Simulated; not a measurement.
Tubes are rolled from the relaxed BP monolayer (P-6m2, bond 1.86 Å, gap on the mesh 0.90 eV), with B inside where it is buckled; atoms and period are relaxed, and energies count from the flat sheet.

Computed with an electronic-structure code, DFT PBE, scalar-relativistic, plane waves, PAW.

Cutoff 420 eV, Gaussian smearing of 0.05 eV, energies at zero smearing, symmetry of each start kept, no spin polarisation.

Problem. Order these by excess energy, lowest first.
A. (4,4)
B. (4,0)

Solution. A (106.9 meV/atom), B (275.0 meV/atom).

| start | atoms | k mesh | excess energy (meV/atom) | period (Å) | mean diameter (Å) | gap on the mesh (eV) | highest filled level or Fermi level under vacuum (eV) |
| --- | --- | --- | --- | --- | --- | --- | --- |
| (4,0) | 16 | 1×1×9 | 275.0 | 5.495 | 4.24 | 0.05 | - |
| (4,4) | 16 | 1×1×14 | 106.9 | 3.210 | 7.19 | 1.04 | 5.25 |

A dash: not computed, or not clear enough to read.

An odd mesh misses points on the zone edge, so a gap read on it can be too wide.

Gaps under about 0.2 eV rest on few k points and may close between them.

Cost: 3 timed runs behind this (PBE cell relaxation; inputs of 2 to 16 atoms) needed 3.8 s to 3.8 min of wall time each, on 4 threads of Arm Neoverse V2. The hosts were shared with other jobs. The program was a development build.
